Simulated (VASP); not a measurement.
# Mn (Pm-3m) in VASP: density of states with PBE

Aim: the density of states of Mn with PBE.

Program: VASP 6.6.1. These are calculated values, not measurements. Logs are shortened: lines on timing, memory, paths and dates and some standing lists are left out, and cuts for length are marked.

### 1 Starting point

The structure is cubic, space group Pm-3m (No. 221). The conventional cell has a = 2.288 Å, b = 2.288 Å, c = 2.288 Å, α = 90.00°, β = 90.00°, γ = 90.00°. Mn (site symmetry m-3m) has 6 Mn at 2.29 Å as nearest neighbours.

This isn't the form of Mn at room conditions, which is a 58-atom cubic cell.

### 2 Density of states, PBE, collinear spin, typed start

The input, POSCAR:

```
Mn
1.0
    2.2876826683      0.0000000000      0.0000000000
    0.0000000000      2.2876826683      0.0000000000
    0.0000000000      0.0000000000      2.2876826683
Mn
1
Direct
    0.0000000000      0.0000000000      0.0000000000
```

The input, INCAR.step1:

```
PREC     = Accurate       # precision mode
ENCUT    = 520            # plane-wave cutoff, eV
EDIFF    = 1E-6           # SCF threshold, eV
ISMEAR   = -1             # smearing method
SIGMA    = 0.05           # smearing width, eV
LREAL    = False          # projectors in reciprocal space
LASPH    = True           # aspherical terms in the spheres
NELM     = 150            # most SCF steps
ALGO     = Normal         # electronic algorithm
ISIF     = 2              # what is computed and relaxed
LWAVE    = False          # write WAVECAR
LCHARG   = True           # write CHGCAR
ISPIN    = 2              # spin polarisation
MAGMOM   = 4              # initial moments
LMAXMIX  = 4              # l up to which the mixer works
GGA      = PE             # functional
NBANDS   = 16             # bands
```

The input, KPOINTS.step1:

```
regular mesh
0
Gamma
  14 14 14
```

The input, INCAR.step2:

```
PREC     = Accurate       # precision mode
ENCUT    = 520            # plane-wave cutoff, eV
EDIFF    = 1E-6           # SCF threshold, eV
ISMEAR   = -5             # smearing method
SIGMA    = 0.05           # smearing width, eV
LREAL    = False          # projectors in reciprocal space
LASPH    = True           # aspherical terms in the spheres
NELM     = 150            # most SCF steps
ALGO     = Normal         # electronic algorithm
ISIF     = 2              # what is computed and relaxed
LWAVE    = False          # write WAVECAR
LCHARG   = False          # write CHGCAR
ISPIN    = 2              # spin polarisation
MAGMOM   = 4              # initial moments
LORBIT   = 10             # projections on sites
LMAXMIX  = 4              # l up to which the mixer works
GGA      = PE             # functional
NEDOS    = 1001           # points of the DOS
ICHARG   = 11             # starting density
```

The input, KPOINTS.step2:

```
regular mesh
0
Gamma
  21 21 21
```

Potentials or basis: VASP PAW PBE potentials, release 64 (Mn_pv).

Started as:

```bash
$ cat potpaw_PBE.64/Mn_pv/POTCAR > POTCAR
$ cp INCAR.step1 INCAR
$ cp KPOINTS.step1 KPOINTS
$ mpirun -np 1 vasp_std > vasp.out
$ cp INCAR.step2 INCAR
$ cp KPOINTS.step2 KPOINTS
$ mpirun -np 1 vasp_std > vasp.out
```

OUTCAR:

```text
PREC = Accurate
   ENCUT = 520
   EDIFF = 1E-6
   ISMEAR = -5
   LREAL = False
   LASPH = True
   NELM = 150
   ISIF = 2
   ISPIN = 2
   LORBIT = 10
   GGA = PE
   ICHARG = 11

 ion  position               nearest neighbor table
   1  0.000  0.000  0.000-

  LATTYP: Found a simple cubic cell.
 ALAT       =     2.2876826683

  Lattice vectors:

 A1 = (   2.2876826683,   0.0000000000,   0.0000000000)
 A2 = (   0.0000000000,   2.2876826683,   0.0000000000)
 A3 = (   0.0000000000,   0.0000000000,   2.2876826683)

Analysis of symmetry for initial positions (statically):
=====================================================================
 Subroutine PRICEL returns:
 Original cell was already a primitive cell.

 Routine SETGRP: Setting up the symmetry group for a
 simple cubic supercell.

 Subroutine GETGRP returns: Found 48 space group operations
 (whereof 48 operations were pure point group operations)
 out of a pool of 48 trial point group operations.

The static configuration has the point symmetry O_h .

Analysis of symmetry for dynamics (positions and initial velocities):
=====================================================================
 Subroutine PRICEL returns:
 Original cell was already a primitive cell.

 Routine SETGRP: Setting up the symmetry group for a
 simple cubic supercell.

 Subroutine GETGRP returns: Found 48 space group operations
 (whereof 48 operations were pure point group operations)
 out of a pool of 48 trial point group operations.

The dynamic configuration has the point symmetry O_h .

Analysis of structural, dynamic, and magnetic symmetry:
=====================================================================
 Subroutine PRICEL returns:
 Original cell was already a primitive cell.

 Routine SETGRP: Setting up the symmetry group for a
 simple cubic supercell.

 Subroutine GETGRP returns: Found 48 space group operations
 (whereof 48 operations were pure point group operations)
 out of a pool of 48 trial point group operations.

The overall configuration has the point symmetry O_h .

 Subroutine INISYM returns: Found 48 space group operations
 (whereof 48 operations are pure point group operations),
 and found     1 'primitive' translations

----------------------------------------------------------------------------------------

                                     Primitive cell

  volume of cell :      11.9726

  direct lattice vectors                    reciprocal lattice vectors
     2.287682668  0.000000000  0.000000000     0.437123563  0.000000000  0.000000000
     0.000000000  2.287682668  0.000000000     0.000000000  0.437123563  0.000000000
     0.000000000  0.000000000  2.287682668     0.000000000  0.000000000  0.437123563

  length of vectors
     2.287682668  2.287682668  2.287682668     0.437123563  0.437123563  0.437123563

  position of ions in fractional coordinates (direct lattice)
     0.000000000  0.000000000  0.000000000

  ion indices of the primitive-cell ions
   primitive index   ion index
                 1           1

----------------------------------------------------------------------------------------

 KPOINTS: regular mesh

Automatic generation of k-mesh.
 Grid dimensions read from file:
 generate k-points for:   21   21   21

 Generating k-lattice:

  Cartesian coordinates                     Fractional coordinates (reciprocal lattice)
     0.020815408  0.000000000  0.000000000     0.047619048  0.000000000  0.000000000
     0.000000000  0.020815408  0.000000000     0.000000000  0.047619048  0.000000000
     0.000000000  0.000000000  0.020815408     0.000000000  0.000000000  0.047619048

  Length of vectors
     0.020815408  0.020815408  0.020815408

  Shift w.r.t. Gamma in fractional coordinates (k-lattice)
     0.000000000  0.000000000  0.000000000

 TETIRR: Found   4601 inequivalent tetrahedra from    55566

 Subroutine IBZKPT returns following result:
 ===========================================

 Found    286 irreducible k-points:

 Following reciprocal coordinates:
            Coordinates               Weight
  0.000000  0.000000  0.000000      1.000000
  0.047619  0.000000  0.000000      6.000000
  0.095238  0.000000  0.000000      6.000000
  0.142857  0.000000  0.000000      6.000000
  0.190476  0.000000  0.000000      6.000000
  0.238095  0.000000  0.000000      6.000000
[... 16 lines left out ...]
  0.142857  0.095238  0.000000     24.000000
  0.190476  0.095238  0.000000     24.000000
 [... further k-points ...]
   k-points           NKPTS =    286   k-points in BZ     NKDIM =    286   number of bands    NBANDS=     12
   number of dos      NEDOS =   1001   number of ions     NIONS =      1
   total plane-waves  NPLWV =   5832
   dimension x,y,z NGX =    18 NGY =   18 NGZ =   18
   dimension x,y,z NGXF=    36 NGYF=   36 NGZF=   36
   ions per type =               1
   NGX,Y,Z   is equivalent  to a cutoff of  13.08, 13.08, 13.08 a.u.
   NGXF,Y,Z  is equivalent  to a cutoff of  26.16, 26.16, 26.16 a.u.
 SYSTEM =  unknown system
   PREC   = accura    normal or accurate (medium, high low for compatibility)
   ISTART =      0    job   : 0-new  1-cont  2-samecut
   ICHARG =     11    charge: 1-file 2-atom 10-const
   ISPIN  =      2    spin polarized calculation?
   LNONCOLLINEAR =      F non collinear calculations
   LSORBIT =      F    spin-orbit coupling
   LASPH  =      T    aspherical Exc in radial PAW
   ENCUT  =  520.0 eV  38.22 Ry    6.18 a.u.   4.25  4.25  4.25*2*pi/ulx,y,z
   NELM   =    150;   NELMIN=  2; NELMDL=  0     # of ELM steps
   EDIFF  = 0.1E-05   stopping-criterion for ELM
   LREAL  =      F    real-space projection
   EDIFFG = 0.1E-04   stopping-criterion for IOM
   NSW    =      0    number of steps for IOM
   IBRION =     -1    ionic relax: 0-MD 1-quasi-New 2-CG
   NFREE  =      0    steps in history (QN), initial steepest desc. (CG)
   ISIF   =      2    stress and relaxation
   ISYM   =      2    0-nonsym 1-usesym 2-fastsym
   POTIM  = 0.5000    time-step for ionic-motion
   TEBEG  =    0.0;   TEEND  =   0.0 temperature during run
   PSTRESS=    0.0 pullay stress
   NELECT =      13.0000    total number of electrons
   NUPDOWN=      -1.0000    fix difference up-down
   EMIN   =  10.00;   EMAX   =-10.00  energy-range for DOS
   EFERMI =   0.00;   METHOD = LEGACY
   ISMEAR =    -5;   SIGMA  =   0.05  broadening in eV -4-tet -1-fermi 0-gaus
   EFERMI_NEDOS =   21; number of points for ismear=-14 and -15
   IALGO  =     38    algorithm
   IMIX   =      4    mixing-type and parameters
     AMIX     =   0.40;   BMIX     =  1.00
     AMIX_MAG =   1.60;   BMIX_MAG =  1.00
  volume/ion in A,a.u.               =      11.97        80.79
  Fermi-wavevector in a.u.,A,eV,Ry     =   1.682649  3.179745 38.522274  2.831307
  Thomas-Fermi vector in A             =   2.765990
   LORBIT       =     10    0 simple, 1 ext, 2 COOP (PROOUT), +10 PAW based schemes
   GGA     = PE    functional components
   LHFCALC =     F    Hartree Fock is set to
   AEXX    =    0.0000 exact exchange contribution
   IVDW    =     0    specifies the selected vdW correction
   LEPSILON=     F    determine dielectric tensor
   LRPA    =     F    only Hartree local field effects (RPA)
 spin polarized calculation
 Fermi weights with tetrahedron method with Bloechl corrections
  energy-cutoff  :      520.00
  volume of cell :       11.97
 maximum number of plane-waves:       341
 NGX is ok and might be reduce to    18

 number of electron      13.0000019 magnetization       0.4710792

 Free energy of the ion-electron system (eV)
  ---------------------------------------------------
  ext. energy  EPLUGINS =         0.00000000
  ---------------------------------------------------
  free energy    TOTEN  =        -8.06137709 eV

  energy without entropy =       -8.06137709  energy(sigma->0) =       -8.06137709

 E-fermi :   9.3706     XC(G=0): -13.2512

 val. band max:        9.4296735533   @ k =   0.3810   0.3333   0.0952
 cond. band min:       9.3271789140   @ k =   0.2857   0.2857   0.1905
 fundamental gap:     -0.1024946392
 Fermi energy:         9.3706419081

 spin component 1

 k-point     1 :       0.0000    0.0000    0.0000
  band No.  band energies     occupation
      1     -38.5878      1.00000
      2     -38.5878      1.00000
      3     -38.5878      1.00000
      4       1.3841      1.00000
      5       5.6379      1.00000
      6       5.6379      1.00000
      7      10.7128      0.00000
      8      10.7128      0.00000
      9      10.7129      0.00000
     10      29.6053      0.00000
     11      29.6053      0.00000
     12      29.6053      0.00000
[... 331 lines left out ...]
 k-point    24 :       0.1905    0.0952    0.0000
  band No.  band energies     occupation
      1     -38.8553      1.00000
      2     -38.6384      1.00000
      3     -38.5577      1.00000
      4       2.7690      1.00000
      5       6.0017      1.00000
      6       6.4829      1.00000
      7       9.9235      0.00000
      8      10.1157      0.00000
      9      10.6023      0.00000
     10      23.6162      0.00000
     11      28.3574      0.00000
     12      31.6824      0.00000

 [... further k-points ...]

 spin component 2

 k-point     1 :       0.0000    0.0000    0.0000
  band No.  band energies     occupation
      1     -38.0587      1.00000
      2     -38.0587      1.00000
      3     -38.0587      1.00000
      4       1.4533      1.00000
      5       5.8656      1.00000
      6       5.8656      1.00000
      7      11.3676      0.00000
      8      11.3677      0.00000
      9      11.3677      0.00000
     10      29.7587      0.00000
     11      29.7587      0.00000
     12      29.7587      0.00000
[... 331 lines left out ...]
 k-point    24 :       0.1905    0.0952    0.0000
  band No.  band energies     occupation
      1     -38.3314      1.00000
      2     -38.1105      1.00000
      3     -38.0282      1.00000
      4       2.8434      1.00000
      5       6.2343      1.00000
      6       6.7111      1.00000
      7      10.5429      0.00000
      8      10.7491      0.00000
      9      11.2530      0.00000
     10      23.7492      0.00000
     11      28.4890      0.00000
     12      31.8533      0.00000

 [... further k-points ...]

------------------------ aborting loop because EDIFF is reached ----------------------------------------

  FORCE on cell =-STRESS in cart. coord.  units (eV):
  Direction    XX          YY          ZZ          XY          YZ          ZX
  --------------------------------------------------------------------------------------
  -------------------------------------------------------------------------------------
  Total        0.0930415      0.0930415      0.0930415      0.0000000     -0.0000000     -0.0000000
  in kB       12.4508741     12.4508741     12.4508741      0.0000000     -0.0000000     -0.0000000
  external PRESSURE =      12.4508741 kB  Pullay stress =       0.0000000 kB

 VOLUME and BASIS-vectors are now :
 -----------------------------------------------------------------------------
  energy-cutoff  :      520.00
  volume of cell :       11.97
      direct lattice vectors                 reciprocal lattice vectors
     2.287682668  0.000000000  0.000000000     0.437123563  0.000000000  0.000000000
     0.000000000  2.287682668  0.000000000     0.000000000  0.437123563  0.000000000
     0.000000000  0.000000000  2.287682668     0.000000000  0.000000000  0.437123563

 POSITION                                       TOTAL-FORCE (eV/Angst)
 -----------------------------------------------------------------------------------
      0.00000      0.00000      0.00000         0.000000      0.000000      0.000000
 -----------------------------------------------------------------------------------
    total drift:                               -0.000000     -0.000000      0.000000

  FREE ENERGIE OF THE ION-ELECTRON SYSTEM (eV)
  ---------------------------------------------------
  free  energy   TOTEN  =        -8.0613770918 eV

  energy  without entropy=       -8.0613770918  energy(sigma->0) =       -8.06137709

 total charge

# of ion       s       p       d       tot
------------------------------------------
    1        0.420   6.308   5.264  11.992

 magnetization (x)

# of ion       s       p       d       tot
------------------------------------------
    1       -0.001  -0.005   0.482   0.476
```

It took 65 s on 1 thread of Intel Xeon Platinum 8259CL at 2.50GHz (Skylake/Cascade Lake), shared host; peak memory 0.19 GiB.

What came out:

| Property | Result |
| --- | --- |
| Net moment | 0.47 μB per cell |
| Site moments | Mn +0.48 μB |
| Valence electrons inside the program's atomic spheres | Mn 11.99 |

States per cell in windows of 1 eV (zero at the Fermi level; states under -8 eV left out):
```csv
from (eV),up,down,Mn1_d_up,Mn1_d_down,Mn1_p_up,Mn1_p_down,Mn1_s_up,Mn1_s_down
-8.0,0.02,0.02,0.00,0.00,0.00,0.00,0.01,0.01
-7.0,0.05,0.05,0.00,0.00,0.00,0.00,0.02,0.02
-6.0,0.09,0.08,0.01,0.01,0.01,0.01,0.03,0.03
-5.0,0.44,0.26,0.24,0.11,0.03,0.02,0.05,0.04
-4.0,0.62,0.68,0.45,0.43,0.03,0.04,0.03,0.05
-3.0,0.94,0.79,0.81,0.69,0.03,0.02,0.03,0.02
-2.0,0.70,0.84,0.57,0.67,0.04,0.05,0.02,0.02
-1.0,0.91,0.59,0.83,0.51,0.02,0.02,0.01,0.01
0.0,1.07,0.94,0.98,0.86,0.03,0.02,0.02,0.01
1.0,0.54,1.03,0.46,0.93,0.04,0.03,0.02,0.02
2.0,0.23,0.32,0.16,0.24,0.03,0.03,0.01,0.01
3.0,0.10,0.12,0.04,0.05,0.03,0.03,0.01,0.01
4.0,0.09,0.09,0.03,0.03,0.03,0.03,0.01,0.01
5.0,0.08,0.08,0.02,0.02,0.03,0.03,0.01,0.01
6.0,0.18,0.15,0.06,0.05,0.05,0.04,0.03,0.02
7.0,0.20,0.22,0.07,0.08,0.06,0.06,0.03,0.03
```

Caveat: the moment fell far below its start of 4 μB, so a state of higher moment may lie lower in energy; tetrahedron occupations give inexact forces and stress in metals.
